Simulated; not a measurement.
The calculation used an electronic-structure code, DFT PBE, scalar-relativistic, plane waves, PAW. All cells share a 420 eV cutoff and Γ-centred k meshes spaced about 0.3 Å⁻¹ or finer (0.25 for metals, 2π included). No spin polarisation.

These are static total energies at zero pressure.

Compare these two cells of Si4B, each relaxed at this level.

1.

```xyz
10
Lattice="0.0000 4.1113 4.1113 4.1113 0.0000 4.1113 4.1113 4.1113 0.0000" Properties=species:S:1:pos:R:3 pbc="T T T"
Si    4.9962    7.3377    4.9962
Si    7.3377    4.9962    4.9962
Si    2.9406    2.9406    2.9406
Si    5.2820    5.2820    2.9406
Si    2.9406    5.2820    5.2820
Si    5.2820    2.9406    5.2820
Si    7.3377    7.3377    7.3377
Si    4.9962    4.9962    7.3377
B     4.1113    4.1113    4.1113
B     6.1670    6.1670    6.1670
```

2.

```xyz
5
Lattice="-3.2918 3.2918 1.4936 3.2918 -3.2918 1.4936 3.2918 3.2918 -1.4936" Properties=species:S:1:pos:R:3 pbc="T T T"
Si    1.5695    3.2918    0.0000
Si    3.2918    1.5695    0.0000
Si    1.7222    0.0000    1.4936
Si    0.0000    1.7222    1.4936
B     0.0000    0.0000    0.0000
```

Task: Which is lower in energy, and by how much?

Result: They are level within the accuracy (5 meV/atom apart, with cell 2 the lower in these runs). Cell 1 has space group Fd-3m (No. 227), 13.9 Å³/atom and no gap on its mesh; cell 2 has space group I4/mmm (No. 139), 12.9 Å³/atom and no gap. Counting Si atoms around B (those within 1.25 times the shortest such distance or 1.15 times the sum of covalent radii, 1.27 where that leaves under three), cell 1 has B 4 and cell 2 has B 8. Cell 1 and cell 2 both hold Si–Si units of three or more atoms. Even the lower one lies +0.52 eV/atom against the reference forms of the elements (uncorrected), so neither is stable at this level. In cell 1, Si is surrounded by 1 B at 2.03 Å and 3 Si at 2.50 Å; around B lie 4 Si at 2.03 Å. In cell 2, around Si lie 2 B at 2.28 Å, 2 Si at 2.44 Å and 4 Si at 2.68 Å; B is surrounded by 8 Si at 2.28 Å. Both come from trial cells of a structure search, whose lowest cell (I222, 16.5 Å³/atom) lies 139 meV/atom below the lower of the two.

The k mesh leaves some 4 meV/atom of noise in the energy of each metallic cell. Cells relaxed within their symmetry can be saddle points. Some structure types and database cells were kept out of the candidates from the start, so a known form may be missing.

Time and hardware: 3 of the runs behind this (PBE cell relaxation; inputs of 5 to 10 atoms) took 64 s to 2.8 min of wall time each, on one thread of Arm Neoverse N1. Launch command: `dft run input.yaml --threads 1 --pin off --max-ram 2560MiB --backend cpu --events-out ev --progress --plain --runs-dir out`. The hosts were shared, so the times are rough. The program was a development build.
